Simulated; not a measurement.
# What DFT gives for YbNi₂

```
Yb Ni
1.0
    -0.05525    3.21974    3.23418
     3.27999   -0.07232    3.25125
     3.14418    3.10100    0.06349
Yb Ni
1 2
Direct
  0.48086 0.50009 0.50073
  0.26724 0.26183 0.22652
  0.75539 0.74872 0.75012
```

Single point with LDA, spin-orbit coupling. Cutoff 420 eV, PAW datasets, 5×5×5 (shifted by 0, 0.5, 0.5 steps) k mesh, fermi-dirac filling (width 0.0239 eV).

No atom carries over 0.3 μB, and the net moment is 0.39 μB a cell; the state need not be the lowest.

**Charges.** Bader charges in e: Yb +1.14, Ni -0.57. In the mean Yb gives up most and Ni takes most.
**Stress.** The pressure is -12.7 GPa (compression positive), so with the atoms held at these fractions the cell would first shrink. The principal stresses -14.4, -13.4, -10.4 GPa differ, so its shape would change too.
**Formation energy.** 0.88 eV an atom against the elements' usual phases (free molecules for gases, crystals otherwise, with no correction for O₂ or N₂), so at this geometry it isn't bound against them. Relaxing would lower it.
**Forces.** The largest is on Yb1: 0.50 eV/Å, components (-0.09, 0.18, 0.46). It makes 113° with the line to a nearest neighbour, Ni2 at 2.61 Å.
**Electronic structure.** It is a metal, with about 14 states/eV a cell as the mean within 0.25 eV of the Fermi level, mostly Yb f (73 %) and Ni d (21 %).

Origin: a cell with a point defect, so it need not be a known compound. Caveats: the k mesh is coarse if the cell is a metal; the SCF threshold is loose for a stress; f levels without a U or exact exchange are poorly placed.

The run behind this (3 atoms in its input) took 8.6 min (wall time) on 2 threads (processor not recorded). The program was a development build.
